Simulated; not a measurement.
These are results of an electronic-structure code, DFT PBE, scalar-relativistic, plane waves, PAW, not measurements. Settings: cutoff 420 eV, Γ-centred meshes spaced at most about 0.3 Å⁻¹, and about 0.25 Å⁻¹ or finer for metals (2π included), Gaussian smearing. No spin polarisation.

Temperature and zero-point effects are left out.

Compare these two cells of Ru2Pt, each relaxed at this level.

A. Space group P-3m1 (No. 164), trigonal, a = 2.727 Å, c = 6.727 Å. Around Ru lie 9 Ru at 2.59–2.73 Å and 3 Pt at 2.82 Å; around Pt lie 6 Pt at 2.73 Å and 6 Ru at 2.82 Å.

B. Space group P6/mmm (No. 191), hexagonal, a = 4.349 Å, c = 2.696 Å. Ru is surrounded by 3 Ru at 2.51 Å, 2 Ru at 2.70 Å and 6 Pt at 2.85 Å; Pt has 2 Pt at 2.70 Å and 12 Ru at 2.85 Å.

Question: Which form is favoured at zero pressure, and by what margin per atom?

Answer: A is lower, by 240 meV/atom. A has Ru and Pt ordered on fcc sites, space group P-3m1 (No. 164), 14.4 Å³/atom and no gap on its mesh; B has space group P6/mmm (No. 191), 14.7 Å³/atom and no gap. Counting all near atoms (those within 1.25 times the shortest distance at each site), A has Ru 12, Pt 12 and B has Ru 11, Pt 14. Both come from invented guesses. Shaken at random and relaxed again, A came back. Checks on A: no imaginary mode at Γ (other wave vectors untested).

Spin–orbit coupling, which can matter for Pt, is left out. Cells without such a test can be saddle points.
